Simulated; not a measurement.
Level of theory: DFT PBE, scalar-relativistic, plane waves, PAW. All cells share a 420 eV cutoff and Γ-centred k meshes spaced at most about 0.3 Å⁻¹ (about 0.25 or finer for metals, 2π included). No spin polarisation.

Each guess is relaxed in cell and atoms at zero pressure, on a coarse mesh first where it starts far from rest and then on a converged one. The steps can't lower the symmetry of the start, but it can rise. Energies are static (0 K, no zero-point motion).

Two unrelaxed guesses for GaP4:

A.

```
Ga P
1.0
    -3.38241    3.38241    2.10022
     3.38241   -3.38241    2.10022
     3.38241    3.38241   -2.10022
Ga P
1 4
Direct
  0.00000 0.00000 0.00000
  0.40069 0.19873 0.59941
  0.59931 0.80127 0.40059
  0.80127 0.40069 0.20196
  0.19873 0.59931 0.79804
```

B.

```
Ga P
1.0
    -2.86437    2.86437    2.86437
     2.86437   -2.86437    2.86437
     2.86437    2.86437   -2.86437
Ga P
1 4
Direct
  0.00000 0.00000 0.00000
  0.50000 0.50000 0.50000
  0.50000 0.00000 0.00000
  0.00000 0.00000 0.50000
  0.00000 0.50000 0.00000
```

**Question.** Where do they end, and which end is lower?

**Answer.** A ends lower, by 268 meV/atom. A: I4/m at 19.2 Å³/atom → I4/m at 17.8 Å³/atom; B: Im-3m at 18.8 Å³/atom → Im-3m at 18.6 Å³/atom. Counting P atoms around Ga (those within 1.25 times the shortest such distance or 1.15 times the sum of covalent radii), the end of A has Ga 4 and the end of B has Ga 8. The end of A holds P–P pairs (shortest 2.14 Å); in the end of B the shortest P–P distance is 2.85 Å. End of A. Conventional cell: a = 6.182 Å, c = 4.655 Å. Around Ga lie 4 P at 2.58 Å; P is surrounded by 1 P at 2.14 Å and 1 Ga at 2.58 Å. End of B. Conventional cell: a = 5.705 Å. Ga has 8 P at 2.47 Å; P has 2 Ga at 2.47 Å and 6 P at 2.85 Å.

Ends held by symmetry can be saddle points. Neither end is the lowest form computed: that has space group Cmmm (No. 65) and lies 219 meV/atom below the better end. Even the lowest of the cells shown lies +0.42 eV/atom against the elements. Weakly bound directions are ill-defined at this level, which has no dispersion term (I4/m), and this can change margins and order among such cells. In I4/m, Im-3m an odd number of electrons in the primitive cell allows no gap without spin; a larger cell or a magnetic state could open one. Some types were kept out of the candidates beforehand, so the set may lack a known form.
